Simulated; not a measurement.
The elements of this relaxed trial crystal are hidden behind letters.

```
lattice vectors (Å)
   3.1553    0.0000    0.0000
   0.0000    4.4995    0.0000
   0.0000    0.0000    6.2590
fractional positions
X 0.0000 0.0000 0.0000
X 0.5000 0.5000 0.2545
X 0.5000 0.5000 0.7455
Z 0.0000 0.0000 0.5000
Q 0.0000 0.5000 0.0000
Q 0.5000 0.0000 0.2559
Q 0.0000 0.5000 0.5000
Q 0.5000 0.0000 0.7441
```

These are results of an electronic-structure code, DFT PBE, scalar-relativistic, plane waves, PAW, not measurements. Plane waves to 420 eV, a 12×8×6 mesh through Γ for the 8-atom cell and 0.02 eV Gaussian smearing; no spin polarisation.

| Quantity | Value |
| --- | --- |
| Space group | Pmmm (No. 47) |
| Conventional cell | a = 3.155 Å, b = 4.500 Å, c = 6.259 Å |
| Volume per atom | 11.11 Å³ |
| Density | 4.87 g/cm³ |
| Energy over the elements | −1.376 eV/atom |
| Gap on the 12×8×6 mesh of the 8-atom cell | 0.54 eV |

Energies are uncorrected and count from the elements' standard states at the same level.

Problem. X is a d-block element of period 4, Z is a p-block element of period 4 and Q is a p-block element of period 2. Which elements are they?

Solution. X = Sc, Z = Ga, Q = N, so the formula is Sc3GaN4. Density times volume gives a mean mass of 4.87 × 11.11/1.6605 = 32.6 u per atom, and this set has 32.6 u. Sc on a site of symmetry mmm is surrounded by 6 N at 2.25 Å and 2 Ga at 3.13 Å; Ga is surrounded by 6 N at 2.20–2.25 Å, 10 Sc at 3.13–3.15 Å and 2 Ga at 3.16 Å; around N on a site of symmetry mmm lie 6 Sc at 2.24–2.25 Å; 3 more sites not described. Other sets within the hints have nearly the same mass, so mass alone doesn't settle it; this one was computed.

Kohn–Sham gaps at this level usually fall short of measured ones. A later test with randomly moved atoms came back to the same energy, though modes that don't fit the test's cell weren't probed.

Wall times with 8 atoms in the input, where recorded: PBE single point, 7.9 s; PBE cell relaxation (2 runs), 49 to 70 s each. They ran on one thread of Intel Xeon 6975P-C (Granite Rapids). Launch command: `dft run input.yaml --threads 1 --pin off --max-ram 2560MiB --backend cpu --events-out ev --progress --plain --runs-dir out`. Each time covers all that its run computed. The hosts were shared, and the program was a development build.
